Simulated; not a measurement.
These are results of an electronic-structure code, DFT PBE, scalar-relativistic, plane waves, PAW, and for the lanthanide a 4f-in-core norm-conserving potential, not measurements. All cells share a 630 eV cutoff and Γ-centred k meshes spaced at most about 0.3 Å⁻¹ (about 0.25 or finer for metals, 2π included). No spin polarisation.

Temperature and zero-point effects are left out.

Two relaxed structures of Dy3C:

1.

```
CELL_PARAMETERS angstrom
1.77137 -3.12119 0.00000
1.77137 3.12119 0.00000
0.00000 0.00000 9.35321
ATOMIC_POSITIONS crystal
Dy 0.00000 0.00000 0.00000
Dy 0.00000 0.50000 0.65659
Dy 0.50000 0.00000 0.34341
C 0.50000 0.50000 0.50000
```

2.

```
CELL_PARAMETERS angstrom
6.27842 0.00000 0.00000
-3.13921 5.43727 0.00000
0.00000 0.00000 6.15257
ATOMIC_POSITIONS crystal
Dy 0.29969 0.00000 0.75000
Dy 0.00000 0.29969 0.75000
Dy 0.70031 0.70031 0.75000
Dy 0.70031 0.00000 0.25000
Dy 0.00000 0.70031 0.25000
Dy 0.29969 0.29969 0.25000
C 0.00000 0.00000 0.00000
C 0.00000 0.00000 0.50000
```

Question: Which form is favoured at zero pressure, and by what margin per atom?

Answer: Cell 2 is lower, by 157 meV/atom. Cell 1 has space group C222 (No. 21), 25.9 Å³/atom and no gap on its mesh; cell 2 has space group P6_3/mcm (No. 193), 26.3 Å³/atom and no gap. Counting Dy atoms around C (those within 1.25 times the shortest such distance or 1.15 times the sum of covalent radii, 1.27 where that leaves under three), cell 1 has C 4 and cell 2 has C 6. In cell 1, Dy on a site of symmetry 222 has 10 Dy at 3.54–3.68 Å; Dy on a site of symmetry 2 is surrounded by 2 C at 2.32 Å, 2 C at 3.41 Å and 10 Dy at 3.42–3.68 Å; C has 4 Dy at 2.32 Å. In cell 2, Dy has 2 C at 2.43 Å, 2 Dy at 3.26 Å, 4 Dy at 3.61 Å and 6 Dy at 3.82–3.97 Å; C is surrounded by 6 Dy at 2.43 Å and 2 C at 3.08 Å. Both come from invented guesses. The lowest form computed isn't among them: it has space group I4/mmm (No. 139), 24.0 Å³/atom and lies 25 meV/atom below the best shown.

In C222 an odd number of valence electrons (the lanthanide is held trivalent, its 4f shell in the core) allows no gap without spin; another valence of the lanthanide, a larger cell or a magnetic state could open one. Cells relaxed within their symmetry can be saddle points. Some candidate types were left out of the draw beforehand, so a known form may be missing.

The lanthanide is trivalent by construction, without f bands, f moments or other valences.
